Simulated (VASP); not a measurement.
# Mg2ZnO3 (Cmc2_1) in VASP: phonons with PBE

Aim: the phonons of Mg2ZnO3 with PBE.

All numbers are computed with VASP 6.6.1; they aren't measurements. Logs are shortened: lines on timing, memory, paths and dates and some standing lists are left out, and cuts for length are marked.

## (1) The structure

It takes space group Cmc2_1 (No. 36, orthorhombic). Conventional cell: a = 9.872 Å, b = 5.702 Å, c = 5.214 Å, α = 90.00°, β = 90.00°, γ = 90.00°. Mg (site symmetry 1) has 4 O at 1.98 to 2.00 Å as nearest neighbours. Zn (site symmetry m) has 4 O at 2.01 to 2.02 Å as nearest neighbours. O (site symmetry 1) is surrounded by 3 Mg at 1.99 to 2.00 Å and 1 Zn at 2.01 Å. Around O (site symmetry m) lie 2 Mg at 1.98 Å and 2 Zn at 2.01 to 2.02 Å.

The cell was built by a generator and needn't be a form met in nature.

## (2) Phonons, PBE

POSCAR

```
Mg2ZnO3
1.0
    4.9361200000     -2.8509400000      0.0000000000
    4.9361200000      2.8509400000      0.0000000000
    0.0000000000      0.0000000000      5.2144700000
Mg Zn O
4 2 6
Direct
    0.8341610000      0.4988120000      0.4995100000
    0.4988120000      0.8341610000      0.9995100000
    0.1658390000      0.5011880000      0.9995100000
    0.5011880000      0.1658390000      0.4995100000
    0.1679180000      0.8320820000      0.4964930000
    0.8320820000      0.1679180000      0.9964930000
    0.5045570000      0.8324910000      0.3823090000
    0.1675090000      0.4954430000      0.3823090000
    0.8313330000      0.1686670000      0.3848060000
    0.8324910000      0.5045570000      0.8823090000
    0.4954430000      0.1675090000      0.8823090000
    0.1686670000      0.8313330000      0.8848060000
```

INCAR.step1

```
SYSTEM = Mg2ZnO3
PREC = Accurate
ENCUT = 520
EDIFF = 1E-8
ISMEAR = 0
SIGMA = 0.03
LREAL = .False.
LASPH = .True.
NELM = 100
ALGO = Normal
ISIF = 3
LWAVE = .False.
LCHARG = .False.
GGA = PE
KPAR = 8
IBRION = 2
NSW = 40
EDIFFG = -0.002
```

INCAR.step2

```
SYSTEM = Mg2ZnO3
PREC = Accurate
ENCUT = 520
EDIFF = 1E-8
ISMEAR = 0
SIGMA = 0.03
LREAL = .False.
LASPH = .True.
NELM = 100
ALGO = Normal
ISIF = 2
LWAVE = .False.
LCHARG = .False.
GGA = PE
KPAR = 8
IBRION = 6
NFREE = 2
POTIM = 0.015
NSW = 1
```

KPOINTS

```
Automatic mesh
0
Gamma
  5 5 5
  0 0 0
```

Potentials or basis: VASP PAW PBE potentials, release 64 (Mg, Zn, O).

Run with:

```bash
cat potpaw_PBE.64/Mg/POTCAR potpaw_PBE.64/Zn/POTCAR potpaw_PBE.64/O/POTCAR > POTCAR
cp INCAR.step1 INCAR
mpirun -np 8 vasp_std > vasp.out
cp CONTCAR POSCAR
cp INCAR.step2 INCAR
mpirun -np 8 vasp_std > vasp.out
```

OUTCAR:

```text
SYSTEM = Mg2ZnO3
   PREC = Accurate
   ENCUT = 520
   EDIFF = 1E-8
   ISMEAR = 0
   LREAL = .False.
   LASPH = .True.
   NELM = 100
   ISIF = 2
   GGA = PE
   IBRION = 6
   NFREE = 2
   POTIM = 0.015
   NSW = 1

 ion  position               nearest neighbor table
   1  0.834  0.499  0.499-   9 1.98   8 1.99   7 1.99  10 2.00   6 3.21   3 3.22   3 3.22   6 3.23
                             2 3.23   2 3.23   4 3.29   5 3.29   5 3.29   4 3.29   4 3.29   5 3.30
   2  0.499  0.834  0.999-  12 1.98  11 1.99  10 1.99   7 2.00   5 3.21   4 3.22   4 3.22   5 3.23
                             1 3.23   1 3.23   3 3.29   6 3.29   6 3.29   3 3.29   3 3.29   6 3.30
   3  0.166  0.501  0.999-  12 1.98  10 1.99  11 1.99   8 2.00   5 3.21   1 3.22   1 3.22   5 3.23
                             4 3.23   4 3.23   2 3.29   6 3.29   6 3.29   2 3.29   2 3.29   6 3.30
   4  0.501  0.166  0.499-   9 1.98   7 1.99   8 1.99  11 2.00   6 3.21   2 3.22   2 3.22   6 3.23
                             3 3.23   3 3.23   1 3.29   5 3.29   5 3.29   1 3.29   1 3.29   5 3.30
   5  0.168  0.832  0.497-   9 2.01   8 2.01   7 2.01  12 2.02   2 3.21   3 3.21   2 3.23   3 3.23
                             1 3.29   4 3.29   1 3.29   4 3.29   1 3.30   4 3.30
   6  0.832  0.168  0.997-  12 2.01  11 2.01  10 2.01   9 2.02   1 3.21   4 3.21   1 3.23   4 3.23
                             2 3.29   3 3.29   3 3.29   2 3.29   3 3.30   2 3.30
   7  0.505  0.832  0.382-   4 1.99   1 1.99   2 2.00   5 2.01
   8  0.168  0.495  0.382-   1 1.99   4 1.99   3 2.00   5 2.01
   9  0.831  0.169  0.385-   1 1.98   4 1.98   5 2.01   6 2.02
  10  0.832  0.505  0.882-   3 1.99   2 1.99   1 2.00   6 2.01
  11  0.495  0.168  0.882-   2 1.99   3 1.99   4 2.00   6 2.01
  12  0.169  0.831  0.885-   2 1.98   3 1.98   6 2.01   5 2.02

  LATTYP: Found a base centered orthorhombic cell.
 ALAT       =     5.7022119761
 B/A-ratio  =     1.7328624821
 C/A-ratio  =     0.9137071539

  Lattice vectors:

 A1 = (  -4.9405745991,  -2.8511059881,   0.0000000000)
 A2 = (   4.9405745991,  -2.8511059881,   0.0000000000)
 A3 = (   0.0000000000,   0.0000000000,   5.2101518757)

Analysis of symmetry for initial positions (statically):
=====================================================================
 Subroutine PRICEL returns:
 Original cell was already a primitive cell.

 Routine SETGRP: Setting up the symmetry group for a
 base centered orthorhombic supercell.

 Subroutine GETGRP returns: Found  4 space group operations
 (whereof  2 operations were pure point group operations)
 out of a pool of  8 trial point group operations.

The static configuration has the point symmetry C_1h.
 The point group associated with its full space group is C_2v.

Analysis of symmetry for dynamics (positions and initial velocities):
=====================================================================
 Subroutine PRICEL returns:
 Original cell was already a primitive cell.

 Routine SETGRP: Setting up the symmetry group for a
 base centered orthorhombic supercell.

 Subroutine GETGRP returns: Found  4 space group operations
 (whereof  2 operations were pure point group operations)
 out of a pool of  8 trial point group operations.

The dynamic configuration has the point symmetry C_1h.
 The point group associated with its full space group is C_2v.

 Subroutine INISYM returns: Found  4 space group operations
 (whereof  2 operations are pure point group operations),
 and found     1 'primitive' translations

----------------------------------------------------------------------------------------

                                     Primitive cell
[... 127 lines left out ...]
   EFERMI_NEDOS =   21; number of points for ismear=-14 and -15
   IALGO  =     38    algorithm
   IMIX   =      4    mixing-type and parameters
     AMIX     =   0.40;   BMIX     =  1.00
     AMIX_MAG =   1.60;   BMIX_MAG =  1.00
  volume/ion in A,a.u.               =      12.23        82.54
  Fermi-wavevector in a.u.,A,eV,Ry     =   1.266740  2.393791 21.832311  1.604630
  Thomas-Fermi vector in A             =   2.399925
   LORBIT       =      0    0 simple, 1 ext, 2 COOP (PROOUT), +10 PAW based schemes
   GGA     = PE    functional components
   LHFCALC =     F    Hartree Fock is set to
   AEXX    =    0.0000 exact exchange contribution
   IVDW    =     0    specifies the selected vdW correction
   LEPSILON=     F    determine dielectric tensor
   LRPA    =     F    only Hartree local field effects (RPA)
 finite differences with symmetry
 non-spin polarized calculation
 Gauss-broadening in eV      SIGMA  =   0.03
  energy-cutoff  :      520.00
  volume of cell :      146.78
 maximum number of plane-waves:      3973
   NGX = 21   NGY = 21   NGZ = 19

--------------------------------------- Ionic step        1  -------------------------------------------

 number of electron      68.0000032 magnetization

 Free energy of the ion-electron system (eV)
  ---------------------------------------------------
  ext. energy  EPLUGINS =         0.00000000
  ---------------------------------------------------
  free energy    TOTEN  =       -65.01427926 eV

  energy without entropy =      -65.01427926  energy(sigma->0) =      -65.01427926

------------------------ aborting loop because EDIFF is reached ----------------------------------------

  FORCE on cell =-STRESS in cart. coord.  units (eV):
  Direction    XX          YY          ZZ          XY          YZ          ZX
  --------------------------------------------------------------------------------------
  -------------------------------------------------------------------------------------
  Total       -0.0007680      0.0061809      0.0009369      0.0000000      0.0000000      0.0000000
  in kB       -0.0083830      0.0674666      0.0102266      0.0000000      0.0000000      0.0000000
  external PRESSURE =       0.0231034 kB  Pullay stress =       0.0000000 kB
[... 119 lines left out ...]
  FREE ENERGIE OF THE ION-ELECTRON SYSTEM (eV)
  ---------------------------------------------------
  free  energy   TOTEN  =       -65.0128904457 eV

  energy  without entropy=      -65.0128904457  energy(sigma->0) =      -65.01289045

[... ionic steps 4 to 22 ...]

--------------------------------------- Ionic step       23  -------------------------------------------

 number of electron      68.0000033 magnetization

------------------------ aborting loop because EDIFF is reached ----------------------------------------
[... 87 lines left out ...]
--------------------------------------- Ionic step       25  -------------------------------------------

 number of electron      68.0000031 magnetization

 Free energy of the ion-electron system (eV)
  ---------------------------------------------------
  ext. energy  EPLUGINS =         0.00000000
  ---------------------------------------------------
  free energy    TOTEN  =       -65.01311959 eV

  energy without entropy =      -65.01311959  energy(sigma->0) =      -65.01311959

 E-fermi :   1.0527     XC(G=0):  -9.9762

 val. band max:        0.8541839899   @ k =   0.0000   0.0000   0.0000
 cond. band min:       3.3471073844   @ k =   0.0000   0.0000   0.0000
 fundamental gap:      2.4929233945
 Fermi energy:         1.0527465002

 k-point     1 :       0.0000    0.0000    0.0000
  band No.  band energies     occupation
      1     -15.7712      2.00000
      2     -15.1224      2.00000
      3     -15.0341      2.00000
      4     -14.9890      2.00000
      5     -14.9408      2.00000
      6     -14.9355      2.00000
[... 1045 lines left out ...]
     40       8.0042      0.00000
     41      10.1221      0.00000

 [... further k-points ...]

------------------------ aborting loop because EDIFF is reached ----------------------------------------

  FORCE on cell =-STRESS in cart. coord.  units (eV):
  Direction    XX          YY          ZZ          XY          YZ          ZX
  --------------------------------------------------------------------------------------
  -------------------------------------------------------------------------------------
  Total       -0.0516230     -0.0405359      0.1297864      0.0000000     -0.0035322      0.0000000
  in kB       -0.5634855     -0.4424654      1.4166701      0.0000000     -0.0385558      0.0000000
  external PRESSURE =       0.1369064 kB  Pullay stress =       0.0000000 kB
[... 27 lines left out ...]
  FREE ENERGIE OF THE ION-ELECTRON SYSTEM (eV)
  ---------------------------------------------------
  free  energy   TOTEN  =       -65.0131195938 eV

  energy  without entropy=      -65.0131195938  energy(sigma->0) =      -65.01311959

 INTERNAL STRAIN TENSORS FROM DISPLACED ATOMS
 ============================================

 INTERNAL STRAIN TENSOR FOR ION    1 for displacements in x,y,z  (eV/Angst):
          X           Y           Z          XY          YZ          ZX
  --------------------------------------------------------------------------------
  x    -1.13017     0.66175     0.15731    -7.16281     0.17414    -4.14421
  y    -7.05410     6.88490     0.13924     0.53021    -4.14221    -0.24207
  z    -4.39671    -4.54195     9.80709     0.12230     0.43502     0.73608
[... 8 lines left out ...]
 INTERNAL STRAIN TENSOR FOR ION   12 for displacements in x,y,z  (eV/Angst):
          X           Y           Z          XY          YZ          ZX
  --------------------------------------------------------------------------------
  x     0.00000     0.00000     0.00000    -8.14739     0.00000     4.37397
  y    -7.05285     7.95948     0.65224     0.00000     3.98942     0.00000
  z     3.33639     3.06145    -8.25442     0.00000    -0.23651     0.00000

 Eigenvectors and eigenvalues of the dynamical matrix
   1 f  =   16.079172 THz   101.028415 2PiTHz  536.343433 cm-1    66.498081 meV
   2 f  =   15.915361 THz    99.999161 2PiTHz  530.879294 cm-1    65.820614 meV
   3 f  =   15.728229 THz    98.823378 2PiTHz  524.637250 cm-1    65.046700 meV
   4 f  =   15.566886 THz    97.809632 2PiTHz  519.255440 cm-1    64.379440 meV
   5 f  =   15.486023 THz    97.301552 2PiTHz  516.558126 cm-1    64.045016 meV
   6 f  =   15.279375 THz    96.003143 2PiTHz  509.665083 cm-1    63.190388 meV
[... 25 lines left out ...]
  32 f  =    3.858316 THz    24.242515 2PiTHz  128.699570 cm-1    15.956706 meV
  33 f  =    3.843183 THz    24.147429 2PiTHz  128.194777 cm-1    15.894119 meV
  34 f/i=    0.008858 THz     0.055655 2PiTHz    0.295463 cm-1     0.036633 meV
  35 f/i=    0.014188 THz     0.089147 2PiTHz    0.473267 cm-1     0.058678 meV
  36 f/i=    0.014812 THz     0.093066 2PiTHz    0.494071 cm-1     0.061257 meV

 ELASTIC MODULI CONTR FROM IONIC RELAXATION (kBar)
 Direction    XX          YY          ZZ          XY          YZ          ZX
 --------------------------------------------------------------------------------
 XX        -578.8078    248.4005    350.7163      0.0000      0.0000      0.0000
 YY         248.4005   -571.9417    347.9547      0.0000     -0.0000     -0.0000
 ZZ         350.7163    347.9547   -779.1575      0.0000     -0.0000     -0.0000
 XY           0.0000     -0.0000      0.0000   -412.4394      0.0000      0.0000
 YZ           0.0000      0.0000     -0.0000      0.0000   -127.8634      0.0000
 ZX           0.0000     -0.0000     -0.0000      0.0000      0.0000   -132.3882
 --------------------------------------------------------------------------------
```

Run time: 26 min. Hardware: 8 MPI ranks of Intel Xeon Platinum 8488C (Sapphire Rapids), shared host; peak memory 0.69 GiB.

What came out:

* Highest phonon frequency at Γ, LO-TO splitting left out: 536 cm⁻¹

Step by step:
```
step  energy change (eV)  largest force (eV/Å)  pressure (GPa)  volume (Å³)
   1              0.0000                0.0100            0.03       146.76
   2              0.0000                0.0067           -0.01       146.81
   3              0.0000                0.0082           -0.06       146.87
   4             -0.0001                0.0066           -0.05       146.84
   5             -0.0001                0.0060           -0.01       146.80
   6             -0.0001                0.0060            0.01       146.77
   7             -0.0001                0.0062            0.02       146.76
   8             -0.0001                0.0022            0.00       146.78
   9             -0.0001                0.0023            0.00       146.79
  10             -0.0001                0.0012            0.00       146.78
```

Phonon frequencies in cm⁻¹ (negative: imaginary):
```tsv
q point	frequencies
(0.000, 0.000, 0.000)	0 0 0 128 129 165 181 201 214 233 266 267 274 325 331 360 362 394 400 430 437 450 455 477 483 486 488 500 505 508 510 517 519 525 531 536
```
